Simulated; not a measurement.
**C started on a F site in rocksalt LiF, 64 atoms, charge +1**

The calculation used DFT, PBEsol, PAW, plane waves.

Command:

```sh
dft run in.yaml --threads 7 --pin off --max-ram 13300MiB --runs-dir r --events-out ev --progress --plain
```

The input less its lattice and atoms (starting moments on atoms near the defect: 2 μB in all):

```yaml
crystal:
  symmetry: { detect: false }
kpoints:
  mp_grid: { grid: [1, 1, 1], shift: [0.25, 0.25, 0.25] }
hamiltonian:
  xc: pbesol
total_charge: 1
magnetization:
  spin_polarized: true
scf:
  occupations: { method: fermi_dirac, width: 0.01 }
relax:
  f_tol: 0.03
  max_steps: 80
  escape_saddle: false
  adjacent_minimum: "off"
output:
  forces: true
  eigenvalues: true
  populations: true
  charged_corrections: { epsilon: 9 }
```

Start:

```xyz
64
Lattice="8.0152 0.0000 0.0000 0.0000 8.0152 0.0000 0.0000 0.0000 8.0152" Properties=species:S:1:pos:R:3 pbc="T T T"
F     2.0280    7.9904    7.9945
F     2.0077    8.0093    3.9844
F     2.0078    4.0162    7.9769
F     5.9954    0.0021    0.0179
F     5.9956    7.9864    4.0179
F     6.0541    3.9915    0.0020
F     5.9910    4.0245    3.9879
F     8.0024    2.0188    0.0022
F     0.0091    2.0082    3.9810
F     0.0144    5.9917    8.0003
F     0.0304    6.0176    4.0298
F     4.0090    2.0119    8.0085
F     3.9911    2.0076    4.0189
F     3.9997    6.0164    7.9882
F     4.0080    6.0057    3.9973
F     0.0325    0.0523    2.0164
F     8.0084    8.0013    6.0510
F     8.0025    4.0137    2.0173
F     0.0039    4.0128    6.0153
F     3.9807    8.0128    2.0277
F     3.9972    0.0096    6.0079
F     4.0074    3.9889    1.9938
F     4.0069    4.0272    5.9901
F     1.9952    1.9928    2.0354
F     2.0178    1.9531    6.0168
F     2.0201    6.0153    2.0041
F     2.0183    6.0124    5.9724
F     6.0182    2.0238    1.9842
F     5.9878    1.9945    6.0024
F     6.0288    6.0373    1.9848
F     5.9959    6.0002    5.9990
C     1.9900    4.0109    3.9947
Li    7.9883    0.0110    7.9979
Li    0.0060    0.0042    3.9739
Li    7.9952    3.9930    8.0107
Li    8.0073    4.0048    4.0008
Li    3.9867    7.9920    0.0075
Li    4.0394    0.0134    4.0011
Li    4.0117    4.0092    7.9934
Li    4.0068    3.9707    3.9922
Li    2.0220    1.9981    7.9878
Li    1.9854    2.0572    4.0159
Li    1.9937    5.9814    0.0088
Li    1.9932    5.9729    4.0266
Li    6.0454    2.0258    8.0093
Li    6.0092    2.0142    4.0429
Li    6.0190    6.0228    0.0186
Li    6.0079    5.9949    4.0589
Li    2.0061    8.0026    1.9732
Li    1.9883    0.0215    5.9866
Li    1.9854    3.9576    2.0029
Li    1.9966    4.0475    6.0630
Li    6.0283    7.9987    2.0136
Li    5.9864    7.9814    5.9932
Li    5.9954    4.0325    2.0011
Li    6.0195    3.9692    6.0135
Li    8.0053    1.9851    2.0112
Li    7.9996    1.9861    6.0108
Li    0.0199    5.9967    2.0300
Li    7.9810    5.9978    6.0170
Li    4.0034    1.9759    2.0194
Li    3.9802    1.9827    6.0098
Li    4.0061    6.0056    1.9847
Li    4.0361    6.0136    6.0187
```

Steps:

```csv
step,energy less the first (eV),largest force component (eV/Å)
start,0.000,2.075
1,-1.000,1.183
2,-1.556,0.366
3,-1.609,0.091
4,-1.634,0.066
5,-1.643,0.048
6,-1.648,0.104
7,-1.708,0.454
8,-2.066,0.883
9,-2.384,0.878
10,-2.412,0.559
11,-2.499,0.129
12,-2.510,0.011
```

A structure on the way, about -1.56 eV from the start:

```xyz
64
Lattice="8.0152 0.0000 0.0000 0.0000 8.0152 0.0000 0.0000 0.0000 8.0152" Properties=species:S:1:pos:R:3 pbc="T T T"
F     2.0078    8.0129    8.0142
F     1.9985    0.0077    4.0064
F     2.0055    4.0100    0.0115
F     6.0097    8.0104    0.0012
F     6.0115    8.0082    4.0065
F     6.0147    4.0021    8.0090
F     6.0169    4.0101    4.0023
F     0.0084    2.0168    7.9789
F     0.0184    2.0303    3.9845
F     0.0073    5.9917    7.9841
F     0.0130    5.9901    3.9886
F     3.9937    2.0203    0.0224
F     4.0023    2.0263    4.0243
F     3.9935    5.9918    0.0241
F     3.9895    5.9751    4.0188
F     0.0018    0.0006    2.0033
F     0.0194    0.0014    5.9975
F     7.9643    4.0082    1.9581
F     0.1464    4.0036    5.8675
F     3.9805    8.0076    2.0305
F     4.0136    0.0003    6.0116
F     3.8646    4.0005    2.1452
F     4.0533    4.0091    6.0563
F     1.9853    2.0389    2.0259
F     2.0216    2.0342    5.9903
F     1.9837    5.9668    2.0332
F     2.0205    5.9741    5.9829
F     5.9852    2.0167    2.0107
F     6.0402    2.0195    5.9887
F     5.9860    5.9994    2.0048
F     6.0328    5.9952    5.9963
C     2.0129    4.0247    3.9934
Li    8.0038    8.0139    7.9847
Li    8.0001    8.0128    3.9769
Li    7.9737    4.0005    7.9766
Li    7.7931    4.0057    3.8822
Li    3.9999    8.0025    0.0098
Li    4.0355    8.0128    4.0111
Li    4.0297    3.9992    0.0349
Li    4.2359    3.9871    4.1252
Li    2.0129    1.9667    7.9994
Li    2.0050    1.8162    3.9965
Li    1.9905    6.0391    0.0127
Li    1.9964    6.2166    4.0293
Li    6.0181    2.0000    0.0038
Li    6.0169    1.9751    4.0138
Li    6.0104    6.0218    0.0140
Li    5.9972    6.0297    4.0247
Li    1.9924    8.0081    1.9809
Li    2.0141    0.0158    6.0285
Li    1.8794    3.9779    1.7541
Li    2.1157    4.0355    6.2486
Li    6.0012    7.9977    1.9963
Li    6.0151    8.0072    6.0043
Li    5.9662    4.0032    1.9836
Li    6.0467    3.9947    6.0344
Li    7.9757    1.9737    1.9732
Li    0.0100    1.9680    5.9950
Li    7.9815    5.9994    1.9773
Li    0.0025    6.0359    5.9972
Li    3.9996    1.9611    2.0138
Li    4.0316    1.9808    6.0428
Li    3.9837    6.0312    2.0220
Li    4.0423    6.0128    6.0492
```

End:

```
F C Li
1.0
     8.01519    0.00000    0.00000
     0.00000    8.01519    0.00000
     0.00000    0.00000    8.01519
F C Li
31 1 32
Cartesian
  2.0041 8.0115 7.9851
  2.0107 8.0111 3.9977
  2.0244 4.0041 7.9435
  5.9946 8.0117 0.0138
  6.0385 8.0114 4.0043
  5.9733 4.0040 0.0353
  6.0799 4.0043 3.9839
  8.0021 2.0161 7.9987
  0.0176 2.0042 3.9872
  8.0022 5.9919 7.9989
  0.0173 6.0040 3.9876
  3.9959 2.0540 0.0574
  4.0677 1.9525 4.0412
  3.9960 5.9540 0.0571
  4.0677 6.0546 4.0417
  7.9751 8.0116 1.9882
  0.0065 8.0117 6.0019
  7.9738 4.0043 1.9450
  0.0415 4.0042 5.9669
  4.0008 8.0112 2.0076
  4.0202 8.0117 6.0485
  3.3749 4.0035 2.6334
  4.0633 4.0044 6.0498
  1.9668 1.9525 1.9407
  2.0210 2.0041 5.9908
  1.9671 6.0546 1.9405
  2.0210 6.0041 5.9912
  5.9514 2.0538 2.0124
  6.0248 2.0163 6.0215
  5.9509 5.9538 2.0126
  6.0247 5.9919 6.0213
  2.3279 4.0034 3.6803
  7.9969 8.0119 7.9927
  8.0033 8.0120 4.0053
  7.9605 4.0036 7.9266
  7.9900 4.0039 3.9783
  4.0084 8.0121 0.0025
  4.0531 8.0112 4.0525
  4.0207 4.0039 7.8667
  4.3296 4.0081 4.2905
  1.9961 1.9581 7.9775
  1.9936 1.8627 4.0145
  1.9960 6.0506 7.9766
  1.9928 6.1441 4.0163
  5.9979 1.9899 0.0104
  6.0462 1.9582 4.0122
  5.9983 6.0180 0.0101
  6.0470 6.0508 4.0125
  1.9558 8.0115 1.9553
  2.0031 8.0118 6.0203
  1.7180 4.0059 1.6790
  2.0300 4.0043 6.0336
  6.0058 8.0120 2.0000
  6.0307 8.0121 6.0266
  6.1570 4.0041 1.9877
  6.0971 4.0036 6.0634
  8.0015 1.9581 1.9867
  0.0109 1.9854 5.9975
  8.0011 6.0504 1.9867
  0.0104 6.0225 5.9981
  3.9629 1.8639 2.0453
  4.0214 1.9584 6.0217
  3.9637 6.1436 2.0446
  4.0218 6.0505 6.0231
```

The calculation finished and met its thresholds.

Time: 120 s of wall time on 7 threads of a Neoverse-V2 processor, on a host shared with other runs; peak host memory 1.7 GiB.

Problem. How much energy did the relaxation gain, and which atom moved most?

Solution. 2.51 eV in 12 steps, from a start with small random displacements; atom 22 (F) moved 0.90 Å, the median atom 0.06 Å (drift of the whole cell removed).

The moment started at 2 μB and ended at 2.0 μB; no other spin state is shown. The one k point has no symmetry partners, which can distort the end along one axis.
